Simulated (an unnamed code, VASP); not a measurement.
# AlHO2 in VASP and in the unnamed code

```xyz
16
Lattice="9.3900 0.0000 0.0000 0.0000 2.8400 0.0000 0.0000 0.0000 4.4000" Properties=species:S:1:pos:R:3 pbc="T T T"
Al    1.6631    2.1300    3.8820
Al    7.7269    0.7100    0.5180
Al    3.0319    0.7100    1.6820
Al    6.3581    2.1300    2.7180
H     0.0000    0.0000    0.0000
H     0.0000    1.4200    0.0000
H     4.6950    0.0000    2.2000
H     4.6950    1.4200    2.2000
O     7.6222    2.1300    1.5409
O     1.7678    0.7100    2.8591
O     6.4628    0.7100    3.7409
O     2.9272    2.1300    0.6591
O     8.6870    2.1300    3.7809
O     0.7030    0.7100    0.6191
O     5.3980    0.7100    1.5809
O     3.9920    2.1300    2.8191
```

Alike in both runs: task electric field gradients; functional r2SCAN; k mesh 3 × 8 × 5; occupations fermi-dirac, width 0.02 eV; no spin polarisation.

|  | VASP | unnamed code |
| --- | --- | --- |
| version | VASP 6.6.1 | unnamed code |
| potentials or method | VASP PAW PBE potentials, release 64 (Al, H, O) | plane-wave PAW, scalar-relativistic |
| plane-wave cutoff (eV) | 520 | 500 |
| valence electrons in the cell | 64 | 64 |

```tsv
	VASP	unnamed code	unnamed code less VASP
gap on the k mesh at the Fermi level (eV)	6.19	6.20	+0.015
pressure (GPa)	26.0	25.8	-0.16
largest component of the traceless stress (GPa)	10.67	10.88	+0.204
rms of the force components (eV/Å)	0.137	0.151	+0.0140
Vzz of the field gradient on the site that differs most (V/Å²)	-43.0	-45.8	-2.79
```

Atom by atom the forces differ by 0.028 eV/Å (rms over components).

Caveats: so large a pressure means that the cell lies far from this level's equilibrium, or that cutoff or potentials fall short (VASP); the potentials were made for another functional, which shifts forces and pressure (VASP); an odd mesh through Γ misses points on the zone boundary, where band edges often lie. r2SCAN opens gaps a little over a GGA but as a rule still falls short of measured ones.

Cost of the runs:

|  | VASP | unnamed code |
| --- | --- | --- |
| wall time | not given | 29 s |
| run on | 1 core | 1 thread |
| processor | Intel Xeon Platinum 8488C (Sapphire Rapids) | Arm Neoverse V2 |
| launch command | `mpirun -np 1 vasp_std > vasp.out` | `dft run input.yaml --threads 1 --pin off --max-ram 2560MiB --backend cpu --events-out ev --progress --plain --runs-dir out` |

Each run was timed once on a host shared with other jobs, which can slow it. A time includes anything else that the run computed. The unnamed code was a development build.
